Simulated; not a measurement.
What DFT gives for RbH

```
Rb H
1.0
     0.00000    3.09694    3.09694
     3.09694    0.00000    3.09694
     3.09694    3.09694    0.00000
Rb H
1 1
Direct
  0.00000 0.00000 0.00000
  0.50000 0.50000 0.50000
```

The numbers come from plane-wave PAW DFT: r2SCAN, no spin polarisation, 500 eV, 7×7×7 Γ-centred k points, fermi-dirac occupations (width 0.1 eV). Nothing was relaxed.

What does the stress say?

The pressure is -0.9 GPa (compression positive), so with the atoms held at these fractions the cell would first shrink.

What is the band gap?

The gap is 3.35 eV, direct at the points sampled.

Which element gives electrons and which takes them?

Bader charges in e: Rb +0.79, H -0.79. In the mean Rb gives up most and H takes most.

What do density and ELF say about some of the short contacts?

Rb–H at 3.10 Å: least valence density 0.06 e/Å³ and ELF 0.05 there, a closed-shell (ionic or weak) contact. Both are smooth PAW fields, read partly inside the augmentation spheres.

Origin: a known structure type with other elements, at an estimated volume, so it need not be a known compound. Caveats: the mesh misses a band edge that the path finds.

Run time: the run behind this (2 atoms in its input) needed 6.5 s of wall time on one thread (processor not recorded). The program was a development build.
